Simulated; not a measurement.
# Energy ranking of La3O2 structures

Computed with DFT PBE, scalar-relativistic, plane waves, PAW. Settings: cutoff 420 eV, Γ-centred meshes spaced at most about 0.3 Å⁻¹, and about 0.25 Å⁻¹ or finer for metals (2π included), Gaussian smearing. No spin polarisation.

Formation energies are uncorrected and refer to the elements' standard structures at the same level (O₂ as a molecule).

Temperature and zero-point effects are left out. The comparison covers the computed candidates alone. The k mesh leaves some 4 meV/atom of noise in the energy of each metallic cell. In P-3m1, R32, R-3m, Pm-3m, I4/mmm an odd number of electrons in the primitive cell allows no gap without spin; a larger cell or a magnetic state could open one. A magnetic state wasn't ruled out in cells without spin, among them P-3m1, R32, R-3m, Pm-3m, I4/mmm.

Invented guesses were relaxed alike, and ends that match in structure were merged. ΔE counts from the first row. Coordination counts O atoms around La (those within 1.25 times the shortest such distance or 1.15 times the sum of covalent radii, 1.27 where that leaves under three; a plus sign parts nearer from farther groups; the shortest distance is added where it exceeds 1.18 times the sum of covalent radii; a slash parts the counts of unlike sites). The ends were matched against large subsets of the Crystallography Open Database and the Materials Project, so a missing match doesn't prove that a structure is unreported.

| # | reached from | type and space group | atoms | Å³/atom | coordination | ΔE (meV/atom) | gap on mesh (eV) | in databases | checks |
| --- | --- | --- | --- | --- | --- | --- | --- | --- | --- |
| 1 | Mg3Sb2 type (P-3m1) | P-3m1 (No. 164) | 5 | 22.3 | La 3/6 | 0 | 0.00 | no match | no imaginary mode on a 2×2×1 q mesh |
| 2 | Ni3S2 type (R32) | R32 (No. 155) | 5 | 21.4 | La 4 | 258 | 0.00 | no match | - |
| 3 | Br2Cl3 type (R-3m) | R-3m (No. 166) | 5 | 37.0 | La 2 | 372 | 0.00 | no match | - |
| 4 | random cell | Pm-3m (No. 221) | 5 | 23.0 | La 2+4 | 1024 | 0.00 | no match | - |
| 5 | random cell | I4/mmm (No. 139) | 5 | 42.4 | La 2/8 from 4.1 Å | 1025 | 0.00 | no match | - |

The lowest: Space group P-3m1 (No. 164), trigonal, a = 3.689 Å, c = 9.458 Å. Around La on a site of symmetry 3m lie 3 O at 2.66 Å; around La on a site of symmetry -3m lie 6 O at 2.53 Å; O is surrounded by 6 La at 2.53–2.66 Å. Its energy over the elements is −2.14 eV/atom. A negative formation energy is needed for stability but isn't enough: competing phases decide. An observed structure of this formula, if there is one, may be missing.

```
La O
1.0
     3.68853    0.00000    0.00000
    -1.84426    3.19436    0.00000
     0.00000    0.00000    9.45815
La O
3 2
Direct
  0.33333 0.66667 0.68572
  0.66667 0.33333 0.31428
  0.00000 0.00000 0.00000
  0.33333 0.66667 0.14537
  0.66667 0.33333 0.85463
```

The second: Space group R32 (No. 155), trigonal, a = 6.196 Å, c = 9.653 Å. Around La lie 4 O at 2.60–2.63 Å; O has 6 La at 2.60–2.63 Å. Counting O atoms around La, the first has La 3/6 and the second has La 4. Cells relaxed within their symmetry can be saddle points.

```
La O
1.0
     3.09780    1.78852    3.21762
    -3.09780    1.78852    3.21762
     0.00000   -3.57703    3.21762
La O
3 2
Direct
  0.50000 0.17272 0.82729
  0.82729 0.50000 0.17272
  0.17272 0.82729 0.50000
  0.32727 0.32727 0.32727
  0.67273 0.67273 0.67273
```

Some candidate types were left out of the draw beforehand, so a known form may be missing.
